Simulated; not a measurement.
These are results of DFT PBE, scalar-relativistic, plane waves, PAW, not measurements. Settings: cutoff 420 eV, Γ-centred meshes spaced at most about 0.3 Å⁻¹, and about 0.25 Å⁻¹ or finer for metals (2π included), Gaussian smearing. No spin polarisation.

All energies are static (0 K, no zero-point motion).

Two forms of Tl2SbBr2Cl were relaxed alike.

A. Space group P4mm (No. 99), tetragonal, a = 5.649 Å, c = 7.529 Å. Around Tl lie 2 Cl at 3.03 Å, 1 Br at 3.22 Å and 2 Sb at 3.80 Å; Sb has 4 Br at 2.91 Å and 4 Tl at 3.80 Å; Br has 2 Sb at 2.91 Å and 1 Tl at 3.22 Å; Cl is surrounded by 4 Tl at 3.03 Å.

B. Space group P4/mmm (No. 123), tetragonal, a = 4.763 Å, c = 10.342 Å. Tl has 1 Cl at 2.92 Å and 4 Br at 3.37 Å; Sb has 2 Br at 2.90 Å and 4 Cl at 3.37 Å; Br has 1 Sb at 2.90 Å and 4 Tl at 3.37 Å; Cl is surrounded by 2 Tl at 2.92 Å and 4 Sb at 3.37 Å.

**Question.** Which form is favoured at zero pressure, and by what margin per atom?

**Answer.** A is lower, by 64 meV/atom. A has space group P4mm (No. 99), 40.0 Å³/atom and a gap of 0.18 eV on its mesh; B has space group P4/mmm (No. 123), 39.1 Å³/atom and no gap. Counting Br or Cl atoms around Sb and Tl (for each partner element, those within 1.25 times its shortest distance or 1.15 times the sum of covalent radii, where it is the nearest in units of that sum or under 1.3; the shortest distance is added where it is long for a bond), A has Tl 3 from 3.0 Å, Sb 4 and B has Tl 5 from 2.9 Å, Sb 2. Both come from invented guesses. The lowest form computed isn't among them: it has space group R-3m (No. 166), 34.9 Å³/atom and lies 60 meV/atom below the best shown.

No dispersion correction is applied, so the spacing and binding between layers, chains or molecules are poorly described (P4mm, P4/mmm), and this can change margins and order among such cells. These runs have no spin–orbit coupling, which can matter for Sb and Tl. Kohn–Sham gaps at this level usually fall short of measured ones. The missing spin–orbit coupling can work the other way here. The zero gap of P4/mmm may come from the functional, which often closes small gaps. Cells relaxed within their symmetry can be saddle points. Some structure types and database cells were kept out of the candidates from the start, so a known form may be missing.
